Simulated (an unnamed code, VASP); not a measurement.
# CsBr: VASP beside the unnamed code

POSCAR

```
CsBr
1.0
    0.0000000000      4.0917654322      4.0917654322
    4.0917654322      0.0000000000      4.0917654322
    4.0917654322      4.0917654322      0.0000000000
Cs Br
1 1
Direct
    0.0000000000      0.0000000000      0.0000000000
    0.2500000000      0.2500000000      0.2500000000
```

The input INCAR.step1:

```
SYSTEM = CsBr
ALGO = Normal ; EDIFF = 1E-5
ENCUT = 520 ; GGA = PE
ISIF = 2 ; ISMEAR = 0
LASPH = .True. ; LCHARG = .False.
LREAL = .False. ; LWAVE = .True.
NBANDS = 15 ; NELM = 80
PREC = Accurate ; SIGMA = 0.01
```

Contents of INCAR.step2:

```
SYSTEM = CsBr
ALGO = Normal ; EDIFF = 1E-7
ENCUT = 520 ; GGA = PE
HFSCREEN = 0.2079 ; ISIF = 2
ISMEAR = 0 ; ISTART = 1
LASPH = .True. ; LCHARG = .False.
LHFCALC = .True. ; LREAL = .False.
LWAVE = .False. ; NBANDS = 15
NELM = 80 ; PREC = Accurate
PRECFOCK = Normal ; SIGMA = 0.01
```

KPOINTS

```
k-points
0
Gamma
  2 2 2
  0 0 0
```

Input for the unnamed code:

```yaml
crystal:
  lattice:
    - [0.0, 4.0917654322, 4.0917654322]
    - [4.0917654322, 0.0, 4.0917654322]
    - [4.0917654322, 4.0917654322, 0.0]
  atoms:
    - { symbol: Cs, position: [0.0, 0.0, 0.0] }
    - { symbol: Br, position: [0.25, 0.25, 0.25] }
kpoints:
  mp_grid: { grid: [2, 2, 2] }
hamiltonian:
  xc: hse06
scf:
  occupations: { method: fixed }
  n_extra_bands: 4
output:
  forces: true
  stress: true
  eigenvalues: true
```

The cell was built by a generator and needn't be a form met in nature.

Alike in both runs: task single point; functional HSE06; k mesh 2 × 2 × 2; no spin polarisation.

|  | VASP | unnamed code |
| --- | --- | --- |
| version | VASP 6.6.1 | unnamed code |
| potentials or method | VASP PAW PBE potentials, release 64 (Cs_sv, Br) | plane waves, PAW |
| plane-wave cutoff (eV) | 520 | 420 |
| occupations | gaussian, width 0.01 eV | fixed |
| valence electrons in the cell | 16 | 16 |

VASP gave:

| Property | Result |
| --- | --- |
| gap on the k mesh at the Fermi level (eV) | 5.04 |
| pressure (GPa) | 0.0 |

Estimate the unnamed code's values.

gap on the k mesh at the Fermi level (eV): 5.03; pressure (GPa): 0.0.

The unnamed code warned: «stress_exchange_threshold_loose».

Caveats: the k mesh is coarse (spacing up to 0.66 Å⁻¹), so the values aren't converged, least of all with exact exchange; the PAW data sets were made with another functional, which shifts forces and pressure a little (VASP); spin-orbit coupling is left out, which moves the levels of the heavy elements. A k mesh can miss the band edges.

Time and hardware:

- unnamed code: 19 s of wall time on 4 threads (processor not recorded), started by `dft run input.yaml --threads 4 --pin off --max-ram 3686MiB --backend cpu --events-out ev --progress --plain --runs-dir out`.

Each run was timed once on a host shared with other jobs, which can slow it. A run may also have computed things that aren't shown. The unnamed code was a development build.
